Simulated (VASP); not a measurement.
Input of a VASP 6.6.1 run:

File INCAR:

```
SYSTEM = P
PREC = Accurate
ENCUT = 520
EDIFF = 1E-6
ISMEAR = 0
SIGMA = 0.02
LREAL = .FALSE.
LASPH = .TRUE.
NELM = 100
ALGO = Normal
ISIF = 2
LWAVE = .FALSE.
LCHARG = .FALSE.
GGA = PS
```

File KPOINTS:

```
Automatic mesh
0
G
  1 1 1
  0 0 0
```

Contents of POSCAR:

```
P
1.0
   12.0000000000      0.0000000000      0.0000000000
    0.0000000000     12.5000000000      0.0000000000
    0.0000000000      0.0000000000     13.0000000000
P
4
Direct
    0.5651130000      0.5625080000      0.5601040000
    0.5651130000      0.4374920000      0.4398960000
    0.4348870000      0.5625080000      0.4398960000
    0.4348870000      0.4374920000      0.5601040000
```

Potentials or basis: VASP PAW PBE potentials, release 64 (P).

The run is started by

```console
$ cat potpaw_PBE.64/P/POTCAR > POTCAR
$ mpirun -np 1 vasp_std > vasp.out
```

(1) Estimate the gap between the frontier levels.

(2) Estimate the largest force.

Results:

(1) 4.90 eV.

(2) 0.417 eV/Å.

Caveat: the PAW data sets were made with another functional, which shifts forces and pressure a little.

Time and hardware: the PBEsol single point behind this (4 atoms in its input) took 1.9 min of wall time on one MPI rank of Intel Xeon Platinum 8559C (Emerald Rapids). The host was shared with other jobs, which can slow a run.
